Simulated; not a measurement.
The elements of this relaxed trial crystal are hidden behind letters.

```
lattice vectors (Å)
   3.1708    0.0000    0.0000
   0.0000    3.1708    0.0000
   0.0000    0.0000    5.5892
fractional positions
X 0.0000 0.5000 0.2088
X 0.5000 0.0000 0.7912
Z 0.0000 0.5000 0.6277
Z 0.5000 0.0000 0.3723
```

The calculation used DFT PBE, scalar-relativistic, plane waves, PAW. Cutoff 420 eV, Γ-centred 12×12×6 mesh (4-atom cell), Gaussian smearing of 0.10 eV, no spin polarisation.

- Space group: P4/nmm (No. 129)
- Conventional cell: a = 3.171 Å, c = 5.589 Å
- Volume per atom: 14.05 Å³
- Density: 3.78 g/cm³
- Formation energy: −2.36 eV/atom
- Gap on the 12×12×6 mesh of the 4-atom cell: 0 eV (the bands overlap slightly)

Energies are uncorrected and count from the elements' standard states at the same level.

Question: X is a d-block element of period 4 and Z is a p-block element of period 2. Which elements are they?

Answer: X = Sc, Z = F, so the formula is ScF. Density times volume gives a mean mass of 3.78 × 14.05/1.6605 = 32.0 u per atom, and this set has 32.0 u. Sc is surrounded by 5 F at 2.34–2.42 Å; around F lie 5 Sc at 2.34–2.42 Å and 4 F at 2.66 Å. Other sets within the hints have nearly the same mass, so mass alone doesn't settle it; this one was computed.

The zero gap may come from the functional, which often closes small gaps, or the cell may be a true semimetal. A structure relaxed within its symmetry needn't be a true minimum. Another cell of the same search, in R-3m, lies 126 meV/atom lower, so this cell isn't the stable form at this level.

Wall time of the runs with 4 atoms in the input, where recorded: PBE single point (2 runs), 7.5 to 7.7 s each; PBE cell relaxation (3 runs), 50 s to 11 min each. They ran on one thread of Intel Xeon Platinum 8375C (Ice Lake). Launch command: `dft run input.yaml --threads 1 --pin off --max-ram 2560MiB --backend cpu --events-out ev --progress --plain --runs-dir out`. Each time covers all that its run computed. The hosts were shared with other jobs. The program was a development build.
